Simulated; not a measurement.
All numbers below come from DFT PBE, scalar-relativistic, plane waves, PAW. Settings: cutoff 420 eV, Γ-centred meshes spaced at most about 0.3 Å⁻¹, and about 0.25 Å⁻¹ or finer for metals (2π included), Gaussian smearing. Cells run with spin keep no moment; the others have no spin polarisation.

These are static total energies at zero pressure.

Two relaxed structures of MoCl:

A. Space group R-3m (No. 166), trigonal, a = 2.998 Å, c = 30.225 Å. Mo is surrounded by 3 Cl at 2.46 Å and 9 Mo at 2.96–3.00 Å; around Cl lie 3 Mo at 2.46 Å and 6 Cl at 3.00 Å.

B. Space group C2/m (No. 12), monoclinic, a = 5.483 Å, b = 3.166 Å, c = 9.602 Å, β = 91.1°. Mo is surrounded by 3 Cl at 2.54 Å and 3 Mo at 2.62 Å; Cl has 3 Mo at 2.54 Å.

Question: Which form is favoured at zero pressure, and by what margin per atom?

Answer: B is lower, by 246 meV/atom. A has space group R-3m (No. 166), 19.6 Å³/atom and no gap on its mesh; B has space group C2/m (No. 12), 20.8 Å³/atom and no gap. Origin: A, invented; B, invented, then shaken at random and relaxed again.

No dispersion correction is applied, so the spacing and binding between layers, chains or molecules are poorly described (R-3m, C2/m), and this can change margins and order among such cells. Cells relaxed within their symmetry can be saddle points.
